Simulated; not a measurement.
Method: DFT PBE, scalar-relativistic, plane waves, PAW. Settings: cutoff 420 eV, Γ-centred meshes spaced at most about 0.3 Å⁻¹ (2π included), Gaussian smearing. No spin polarisation.

These are static total energies at zero pressure.

Two forms of GeN were relaxed alike.

A. Space group Pnnm (No. 58), orthorhombic, a = 5.054 Å, b = 7.795 Å, c = 3.098 Å. Around Ge lie 3 N at 1.86–1.88 Å and 1 Ge at 2.50 Å; around N lie 3 Ge at 1.86–1.88 Å.

B. Space group P6_3/mmc (No. 194), hexagonal, a = 3.082 Å, c = 14.758 Å. Around Ge lie 3 N at 1.89 Å and 1 Ge at 2.56 Å; N has 3 Ge at 1.89 Å.

Task: Which would you expect to be lower, and how large is the difference?

Result: A is lower, by 93 meV/atom. A has space group Pnnm (No. 58), 15.3 Å³/atom and a gap of 0.54 eV on its mesh; B has space group P6_3/mmc (No. 194), 15.2 Å³/atom and a gap of 0.90 eV. A and B both hold Ge–Ge pairs. Even the lower one lies +0.08 eV/atom against the reference forms of the elements (uncorrected), a margin that errors in the energy of the gaseous reference can exceed. Both come from invented guesses.

Weakly bound directions are ill-defined at this level, which has no dispersion term (P6_3/mmc), and this can change margins and order among such cells. Kohn–Sham gaps at this level usually fall short of measured ones. Cells relaxed within their symmetry can be saddle points.
